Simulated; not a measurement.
A relaxed cell of Ti3B4 is given with its symmetry left out. The cell was found from a structure generator's guess, not taken from experiment.

These are results of an electronic-structure code, DFT PBE, scalar-relativistic, plane waves, PAW, not measurements. Cutoff 420 eV, Γ-centred mesh, Gaussian smearing, no spin polarisation.

```
Ti B
1.0
     2.85325   -3.32590    0.00000
     2.85325    3.32590    0.00000
    -0.32708    0.00000    4.18137
Ti B
3 4
Direct
  0.50138 0.50138 0.02130
  0.42866 0.95485 0.53350
  0.95485 0.42866 0.53350
  0.44213 0.44213 0.51775
  0.03141 0.73544 0.02711
  0.73544 0.03141 0.02711
  0.90610 0.90610 0.33970
```

Energies over the elements count from the elements' standard structures at the same level, with no fitted energy shifts.

Question: Find its symmetry and describe it.

Answer: Cm (No. 8). Conventional cell: a = 5.706 Å, b = 6.652 Å, c = 4.194 Å, β = 94.5°. Ti on a site of symmetry m has 2 B at 2.11–2.14 Å, 4 B at 2.39–2.44 Å, 1 B at 2.58 Å and 6 Ti at 2.91–3.04 Å; around Ti on a site of symmetry 1 lie 5 B at 2.13–2.39 Å, 1 B at 2.58 Å, 1 B at 2.72 Å, 5 Ti at 2.86–3.04 Å and 1 B at 2.88 Å; B on a site of symmetry m is surrounded by 6 Ti at 2.11–2.25 Å; B on a site of symmetry 1 has 1 B at 1.64 Å, 1 B at 1.97 Å and 5 Ti at 2.39–2.72 Å; 1 more site not described.

Question: How far does it lie from the elements in energy?

Answer: −0.15 eV/atom. A negative formation energy is needed for stability but isn't enough: competing phases decide.

Question: Is it a metal?

Answer: Yes, bands cross the Fermi level on the 10×10×10 mesh.

The last run used a 10×10×10 mesh for its 7-atom cell and Gaussian smearing of 0.10 eV. This cell was reached by moving the atoms of another relaxed cell at random and relaxing again, last within the group found; it had no such test of its own.

Wall times with 7 atoms in the input, where recorded: PBE single point, 3.6 s; PBE cell relaxation, 3.7 min. They ran on one thread of Intel Xeon 6975P-C (Granite Rapids). Launch command: `dft run input.yaml --threads 1 --pin off --max-ram 2048MiB --backend cpu --events-out ev --progress --plain --runs-dir out`. Each time covers all that its run computed. The hosts were shared, and the program was a development build.
